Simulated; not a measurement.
Method: DFT PBE, scalar-relativistic, plane waves, PAW. All cells share a 420 eV cutoff and Γ-centred k meshes spaced at most about 0.3 Å⁻¹ (about 0.25 or finer for metals, 2π included). No spin polarisation.

All energies are static (0 K, no zero-point motion).

Two forms of Al₃C₂ were relaxed alike.

1.

```
Al C
1.0
     3.07637    0.00000    0.00000
     0.00000    3.07637    0.00000
     0.00000    0.00000    5.70176
Al C
3 2
Cartesian
  0.0000 1.5382 2.0362
  1.5382 0.0000 3.6656
  1.5382 1.5382 0.0000
  1.5382 0.0000 1.5580
  0.0000 1.5382 4.1438
```

2.

```
Al C
1.0
     2.60161   -2.34776    0.00000
     2.60161    2.34776    0.00000
    -1.24712    0.00000    5.04371
Al C
3 2
Cartesian
  1.9781 -1.3387 2.5219
  2.4226 0.6909 4.4049
  1.5335 0.6909 0.6388
  3.2690 -0.0216 1.3394
  0.6871 -0.0216 3.7043
```

Question: Which would you expect to be lower, and how large is the difference?

Answer: Cell 2 is lower, by 122 meV/atom. Cell 1 has space group P-4m2 (No. 115), 10.8 Å³/atom and no gap on its mesh; cell 2 has space group C2 (No. 5), 12.3 Å³/atom and no gap. Counting C atoms around Al (those within 1.25 times the shortest such distance or 1.15 times the sum of covalent radii; a slash parts the counts of unlike sites), cell 1 has Al 4/5 and cell 2 has Al 3/4. The lower one is the more open, so pressure narrows the difference. Even the lower one lies +0.28 eV/atom against the reference forms of the elements (uncorrected), so neither is stable at this level. In cell 1, Al on a site of symmetry 2mm is surrounded by 5 C at 2.11–2.23 Å and 2 Al at 2.55 Å; Al on a site of symmetry -4m2 is surrounded by 4 C at 2.19 Å and 4 Al at 2.55 Å; C has 7 Al at 2.11–2.23 Å. In cell 2, Al on a site of symmetry 2 is surrounded by 2 C at 2.04 Å and 2 C at 2.19 Å; around Al on a site of symmetry 1 lie 2 C at 1.98–2.00 Å and 1 C at 2.14 Å; C is surrounded by 5 Al at 1.98–2.19 Å. Origin: cell 1, invented; cell 2, invented, then shaken at random and relaxed again. The lowest form computed isn't among them: it has the anti-tetradymite type, space group R-3m (No. 166), 11.5 Å³/atom and lies 118 meV/atom below the best shown.

In P-4m2, C2 an odd number of electrons in the primitive cell allows no gap without spin; a larger cell or a magnetic state could open one. Cells relaxed within their symmetry can be saddle points. Some candidate types were left out of the draw beforehand, so a known form may be missing.
